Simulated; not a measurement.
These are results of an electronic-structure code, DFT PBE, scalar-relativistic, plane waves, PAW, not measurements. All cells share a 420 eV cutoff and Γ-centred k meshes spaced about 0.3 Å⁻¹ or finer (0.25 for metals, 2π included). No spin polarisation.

All energies are static (0 K, no zero-point motion).

Compare these two cells of BaZr₂O₅, each relaxed at this level.

A.

```yaml
crystal:
  lattice:
    - [3.97506, 0.00000, 0.00000]
    - [0.00000, 3.97506, 0.00000]
    - [0.00000, 0.00000, 8.96221]
  atoms:
    - { symbol: Ba, position: [0.00000, 0.00000, 0.00000] }
    - { symbol: Zr, position: [0.50000, 0.50000, 0.28145] }
    - { symbol: Zr, position: [0.50000, 0.50000, 0.71855] }
    - { symbol: O, position: [0.00000, 0.50000, 0.20579] }
    - { symbol: O, position: [0.50000, 0.00000, 0.20579] }
    - { symbol: O, position: [0.00000, 0.50000, 0.79421] }
    - { symbol: O, position: [0.50000, 0.00000, 0.79421] }
    - { symbol: O, position: [0.50000, 0.50000, 0.50000] }
```

B.

```yaml
crystal:
  lattice:
    - [2.10886, -6.72876, 0.00000]
    - [2.10886, 6.72876, 0.00000]
    - [0.00000, 0.00000, 4.12713]
  atoms:
    - { symbol: Ba, position: [0.50000, 0.50000, 0.50000] }
    - { symbol: Zr, position: [0.15711, 0.84289, 0.00000] }
    - { symbol: Zr, position: [0.84289, 0.15711, 0.00000] }
    - { symbol: O, position: [0.00000, 0.00000, 0.00000] }
    - { symbol: O, position: [0.13820, 0.86180, 0.50000] }
    - { symbol: O, position: [0.86180, 0.13820, 0.50000] }
    - { symbol: O, position: [0.67888, 0.32111, 0.00000] }
    - { symbol: O, position: [0.32111, 0.67888, 0.00000] }
```

Problem. Which is lower in energy, and by how much?

Solution. B is lower, by 68 meV/atom. A has space group P4/mmm (No. 123), 17.7 Å³/atom and a gap of 1.68 eV on its mesh; B has space group Cmmm (No. 65), 14.6 Å³/atom and a gap of 2.80 eV. Counting O atoms around Ba and Zr (those within 1.25 times the shortest such distance or 1.15 times the sum of covalent radii, 1.27 where that leaves under three), A has Ba 8, Zr 5 and B has Ba 12, Zr 6. The denser one is the lower, and pressure would at first widen the difference. In A, Ba has 8 O at 2.71 Å and 8 Zr at 3.78 Å; Zr has 1 O at 1.96 Å, 4 O at 2.10 Å and 4 Ba at 3.78 Å; O on a site of symmetry 2mm is surrounded by 2 Zr at 2.10 Å and 2 Ba at 2.71 Å; 1 more site not described. In B, around Ba lie 8 O at 2.81–2.95 Å, 4 O at 3.17 Å and 8 Zr at 3.63 Å; around Zr lie 6 O at 2.08–2.21 Å, 2 Zr at 3.27 Å and 4 Ba at 3.63 Å; around O on a site of symmetry mmm lie 2 Zr at 2.11 Å, 4 O at 2.78 Å and 4 Ba at 2.95 Å; 2 more sites not described. Both come from trial cells of a structure search, whose lowest cell (I4_1/amd, 14.7 Å³/atom) lies 15 meV/atom below the lower of the two.

Kohn–Sham gaps at this level usually fall short of measured ones. With atoms moved at random, A and B came back. Some types were kept out of the candidates beforehand, so the set may lack a known form.

Run times: 3 of the runs behind this (PBE cell relaxation; inputs of 8 to 16 atoms) took 90 s to 6.7 min of wall time each, on one thread of Arm Neoverse V2. Launch command: `dft run input.yaml --threads 1 --pin off --max-ram 2560MiB --backend cpu --events-out ev --progress --plain --runs-dir out`. The hosts were shared, so the times are rough. The program was a development build.
